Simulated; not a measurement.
Theory: DFT PBE, scalar-relativistic, plane waves, PAW. All cells share a 420 eV cutoff and Γ-centred k meshes spaced about 0.3 Å⁻¹ or finer (0.25 for metals, 2π included). No spin polarisation.

All energies are static (0 K, no zero-point motion).

Two forms of Si4IrPd were relaxed alike.

A.

Space group P4/mmm (No. 123). a = 4.084 Å, b = 4.084 Å, c = 5.703 Å, α = 90.00°, β = 90.00°, γ = 90.00°
```tsv
atom	site	symmetry	x	y	z
Si	4i	2mm.	0.0000	0.5000	0.7538
Pd	1d	4/mmm	0.5000	0.5000	0.5000
Ir	1a	4/mmm	0.0000	0.0000	0.0000
```

B.

Space group I4_1/amd:1 (No. 141). a = 5.759 Å, b = 5.759 Å, c = 11.478 Å, α = 90.00°, β = 90.00°, γ = 90.00°
```tsv
atom	site	symmetry	x	y	z
Si	16f	.2.	0.2500	0.2539	0.3750
Pd	4b	-4m2	0.5000	0.0000	0.2500
Ir	4a	-4m2	0.0000	0.5000	0.2500
```

Question: Which would you expect to be lower, and how large is the difference?

Answer: They are level within the accuracy (under 1 meV/atom apart). A has space group P4/mmm (No. 123), 15.9 Å³/atom and no gap on its mesh; B has space group I4_1/amd (No. 141), 15.9 Å³/atom and no gap. In A, around Si lie 2 Ir at 2.48 Å, 2 Pd at 2.50 Å and 6 Si at 2.81–2.89 Å; Pd is surrounded by 8 Si at 2.50 Å; Ir has 8 Si at 2.48 Å. In B, around Si lie 2 Ir at 2.48 Å, 2 Pd at 2.50 Å and 6 Si at 2.83–2.92 Å; around Pd lie 8 Si at 2.50 Å; around Ir lie 8 Si at 2.48 Å. Both come from trial cells of a structure search.

For metals, differences of a few meV/atom aren't resolved. These runs have no spin–orbit coupling, which can matter for Ir. Trial moments fell under 0.15 μB along the way in P4/mmm and I4_1/amd; another start might hold them. With atoms moved at random, A and B came back.

Wall times, where recorded: PBE single point (2 runs, 6 to 12 atoms), 6.3 to 24 s each on one thread; PBE cell relaxation (2 runs, 6 to 12 atoms), 38 to 70 s each on one thread; PBE phonon run, 2.3 min on 3 threads. They ran on Intel Xeon 6975P-C (Granite Rapids). Launch command of the longest: `dft run input.yaml --threads 3 --pin off --max-ram 7680MiB --backend cpu --events-out ev --progress --plain --runs-dir out`. This isn't a like-for-like benchmark. The hosts were shared with other jobs. The program was a development build.
